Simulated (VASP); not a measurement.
# Fe: single point with LDA

Crystal: Fe.

```
CELL_PARAMETERS angstrom
2.21304 0.00000 0.00000
0.00000 2.21304 0.00000
0.00000 0.00000 2.21304
ATOMIC_POSITIONS crystal
Fe 0.00000 0.00000 0.00000
```

This isn't the form of Fe at room conditions, which is bcc.

```yaml
Program: VASP 6.6.1
Task: single point
Functional: LDA
Potentials_or_basis: VASP PAW LDA potentials, release 64 (Fe)
Cutoff: 520 eV
k_mesh: 23 × 23 × 23
Occupations: fermi-dirac, width 0.1 eV
Spin: no spin polarisation
```

```json
{
 "Pressure": "-0.8 GPa",
 "Band gap on the k mesh": "none (metal or under the smearing width)"
}
```

Levels at points of the mesh, in eV from the Fermi level:
| k point | band 1 | band 2 | band 3 | band 4 | band 5 | band 6 | band 7 | band 8 |
| --- | --- | --- | --- | --- | --- | --- | --- | --- |
| (0.00, 0.00, 0.00) | -8.67 | -4.20 | -4.20 | 1.08 | 1.08 | 1.08 | 21.62 | 21.62 |

It took 9.9 s on 1 thread of AMD EPYC 9R45 96-Core Processor (Zen 5), on a shared host, peak memory 0.11 GiB.

Caveat: the run has no spin polarisation. Spin polarisation is off, so any magnetic state and its effect on volume and gap are missing.
